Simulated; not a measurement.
## Two states of GdTl$_{3}$

```xyz
4
Lattice="4.6890 0.0411 0.1600 0.0411 4.7697 -0.0567 0.1600 -0.0567 4.9339" Properties=species:S:1:pos:R:3 pbc="T T T"
Gd    4.3516    0.0454    0.2534
Tl    0.5667    2.5428    2.5441
Tl    2.6497    4.7301    2.1820
Tl    2.1231    2.4722    0.0487
```

Single point with PBE. Cutoff 420 eV, PAW datasets, 4×4×4 (shifted by 0.5, 0.5, 0.5 steps) k mesh, fermi-dirac filling (width 0.1 eV).

State A: no moments (no spin polarisation). State B: Gd1 up (collinear spin).

Problem. Which state is lower, and how do they differ?

Solution. State B is lower by 1802.7 meV an atom at zero smearing; in free energy at this smearing B lies -1705.7 meV an atom from A.

| state | free energy (meV/atom) | largest moment in a small sphere (μB) | net moment (μB/cell) | gap on mesh (eV) | pressure (GPa) | largest force (eV/Å) |
| --- | --- | --- | --- | --- | --- | --- |
| A | 1705.7 | 0.00 | 0.00 | metal | 6.3 | 3.30 |
| B | 0.0 | 6.83 | 7.02 | metal | 6.4 | 3.38 |

Origin: a strained cell with displaced atoms, so it need not be a known compound. Caveats: the k mesh is coarse if the cell is a metal; atoms or cell far from equilibrium; f shells without a U or exact exchange are poorly placed; open f shell without moments.

Cost: of two timed runs behind this (inputs of 4 atoms), the shorter took 2.6 min of wall time and the longer 2.7 min, on one thread (processor not recorded). Launch command: `dft run input.yaml --threads 1 --pin off --max-ram 2560MiB --backend cpu --events-out ev --progress --plain --runs-dir out`. The program was a development build.
